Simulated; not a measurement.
input.yaml

```yaml
crystal:
  lattice:
    - [2.7668547881, 0.0, 0.0]
    - [-1.383427394, 2.3961665351, 0.0]
    - [0.0, 0.0, 10.3679324343]
  atoms:
    - { symbol: Zn, position: [1.0, 0.0, 1.0] }
    - { symbol: Zn, position: [1.0, 1.0, 0.5] }
    - { symbol: Zn, position: [0.3333333333, 0.6666666667, 0.25] }
    - { symbol: Zn, position: [0.6666666667, 0.3333333333, 0.75] }
hamiltonian:
  xc: rpbe
  pseudopotentials:
    kind: paw
    paw:
      Zn: "pseudopotentials/Zn.paw"
basis:
  ecutwfc: 420
  fft_grid_basis: typed
kpoints:
  mp_grid: { grid: [15, 15, 4], shift: [0, 0, 0] }
magnetization:
  spin_polarized: false
scf:
  occupations: { method: fermi_dirac, width: 0.1 }
  lower_state_search: "off"
output:
  stress: true
  write_density: true
  write_potential: true
  elf: true
  volumetric_format: npy
```

and its output:

```
Engine: dft, aarch64-unknown-linux-gnu
Pseudopotentials: kind: paw
Pseudopotential: Zn, paw, valence charge 12, recommended cutoff 420 eV (normal) 
Functional definition: RPBE
  parameter kappa = 0.804
  parameter beta = 0.06672455060314922
  exchange = rpbe_x(kappa = kappa, mu = beta*pi^2/3)
  correlation = pbe_c(beta = beta)
Crystal: 4 atoms, lattice volume = 68.738 Å³
Basis set: ecut = 420 eV, 1355 PW (Γ)
Bands: 29, of which v1, the nominal top of the filled ones, is band 24 counted from 1 (23 counted from 0)
Symmetry: 24 space group operations
Space group: P63/mmc (ITA 194), of the structure as read, at distance tolerance 4.1e-5 Å
k-points: 81 of 900
Non-local potential: Zn, projectors of the file, l = 0: 2, l = 1: 2, l = 2: 3, l = 3: 1
PAW form: soft (Blöchl's): semilocal exchange-correlation on the pseudo side does not see the compensation charge
PAW frozen core: Zn, regenerated for the run's functional, and the local potential with it (the file was generated under x = pbe(κ = 0.804, μ = 0.2195149727645171), c = pbe(β = 0.06672455060314922))
PAW one-centre angular grid: Zn, 590 points (default); XC on 64 Gauss nodes
Initial density: superposition of atomic densities (neutral atoms: chi_scale 0, normalization atom), corrected by the library's trained network
Initial wavefunctions: pseudopotential atomic-orbital guess
Functional: x = rpbe, c = pbe(β = 0.06672455060314922)
SCF iter   1: F=—  HF=-13297.690483 eV  |F-HF|=—  |Δ(HF+E_count)|=         —  Δρ=6.50e-3  dr2=1.31e-2  ethr=1.77e-3  ⟨swp⟩=6.1  Hψ=9896  notcnv=0
SCF iter   2: F=—  HF=-13297.685633 eV  |F-HF|=—  |Δ(HF+E_count)|=   4.85e-3  Δρ=1.70e-3  dr2=1.67e-3  ethr=2.72e-5  ⟨swp⟩=2.0  Hψ=4888  notcnv=0
SCF iter   3: F=—  HF=-13297.684392 eV  |F-HF|=—  |Δ(HF+E_count)|=   1.24e-3  Δρ=8.58e-4  dr2=2.97e-4  ethr=3.48e-6  ⟨swp⟩=2.0  Hψ=4249  notcnv=0
SCF iter   4: F=—  HF=-13297.684542 eV  |F-HF|=—  |Δ(HF+E_count)|=   1.50e-4  Δρ=4.26e-4  dr2=1.54e-4  ethr=6.19e-7  ⟨swp⟩=2.0  Hψ=4297  notcnv=0
SCF iter   5: F=—  HF=-13297.684502 eV  |F-HF|=—  |Δ(HF+E_count)|=   4.01e-5  Δρ=1.74e-4  dr2=1.16e-5  ethr=3.21e-7  ⟨swp⟩=2.2  Hψ=4000  notcnv=0
SCF iter   6: F=—  HF=-13297.684499 eV  |F-HF|=—  |Δ(HF+E_count)|=   3.57e-6  Δρ=2.06e-5  dr2=1.85e-7  ethr=2.41e-8  ⟨swp⟩=2.0  Hψ=4240  notcnv=0
SCF iter   7: F=—  HF=-13297.684499 eV  |F-HF|=—  |Δ(HF+E_count)|=   1.87e-7  Δρ=2.03e-5  dr2=1.32e-7  ethr=2.08e-10  ⟨swp⟩=9.8  Hψ=18359  notcnv=0
SCF iter   8: F=-13297.684499 eV  HF=-13297.684499 eV  |F-HF|=3.43e-8  |Δ(HF+E_count)|=   1.07e-8  Δρ=1.01e-5  dr2=3.68e-8  ethr=2.08e-10  ⟨swp⟩=7.1  Hψ=14599  notcnv=0
SCF 1 converged in 8 iterations: F = -13297.684499 eV  dr2 = 3.68e-8
SCF converged after 8 iterations
Free energy (F): -13297.684499 eV
Harris-Foulkes:  -13297.684499 eV  (|F-HF|=3.43e-8)
Internal energy: -13297.647655 eV  (E = F + TS)
E sigma→0 (E₀):  -13297.666077 eV
Entropy (-TS):   -0.036844 eV (-9.211 meV/atom)
Fermi energy:    9.497116 eV
--- Per-component energies (eV) ---
  E_band       = 132.682873
  E_kinetic    = 518.745083
  E_local      = -6467.154846  (includes V_loc(G=0)·N_el)
  E_nonlocal   = 2445.595005
  E_hartree    = 2705.793027
  E_xc         = -548.715980
  E_vxc        = -203.565098  (∫ρ·V_xc dr)
  E_paw        = -7324.217158  (= ΣΔE_a)
  E_vpaw       = -1572.542108  (= ΣTr[D̂ρ^β])
  E_aug_tail   = -0.001427  (compensation charges beyond the density's cutoff)
  E_ewald      = -4627.395378
  E_core_change = -0.295980  (= ΣΔE_core)
  E_smearing   = -0.036844  (= −TS)
  E_closure    = -0.000000  (closes the sum)
  Σ components = -13297.684499   (vs F -13297.684499, Δ=0.00e0)
--- Stress (GPa, compression-positive) ---
       -4.684666      -0.000000      -0.000000
        0.000000      -4.684666      -0.000000
       -0.000000      -0.000000      -1.790282
  P = ⅓ Tr σ = -3.7199 GPa (-37.199 kbar)
--- Band table (eV; the first three rows and the last of 81) ---
  k-point 0: bands = ["-0.0053", "1.0581", "1.0587", "1.3702", "1.8986", "2.0832", "2.0832", "2.0911", "2.0911", "2.1107", "2.1107", "2.1188", "2.1188", "2.2598", "2.2640", "2.4027", "2.4027", "2.4763", "2.4763", "2.4824", "2.4824", "2.5576", "2.5576", "6.2923", "6.3643", "13.5391", "13.5397", "21.7179", "25.1470"]
  k-point 1: bands = ["0.0788", "0.6883", "1.2706", "1.3661", "1.9027", "2.0041", "2.0850", "2.0850", "2.0910", "2.0910", "2.1106", "2.1106", "2.1168", "2.1168", "2.4088", "2.4088", "2.4504", "2.4504", "2.5087", "2.5087", "2.5514", "2.5514", "2.8633", "4.9585", "7.8818", "11.4964", "15.7209", "20.2925", "25.6743"]
  k-point 2: bands = ["0.3228", "0.3228", "1.3450", "1.3450", "1.9243", "1.9243", "2.0889", "2.0889", "2.0889", "2.0889", "2.1126", "2.1126", "2.1126", "2.1126", "2.4258", "2.4258", "2.4258", "2.4258", "2.5341", "2.5341", "2.5341", "2.5341", "3.7905", "3.7905", "9.6072", "9.6072", "18.0094", "18.0094", "25.8591"]
  k-point 80: bands = ["1.8557", "1.8557", "1.9381", "1.9381", "2.0016", "2.0016", "2.0182", "2.0182", "2.1146", "2.1146", "2.1223", "2.1223", "2.2518", "2.2518", "2.3165", "2.3165", "2.5060", "2.5060", "2.5224", "2.5224", "9.7834", "9.7834", "9.9241", "9.9241", "9.9962", "9.9962", "12.3876", "12.3876", "12.6194"]
```

Timing: the RPBE equation of state behind this (4 atoms in its input) took 7.9 s of wall time on 2 threads (processor not recorded). The program was a development build.
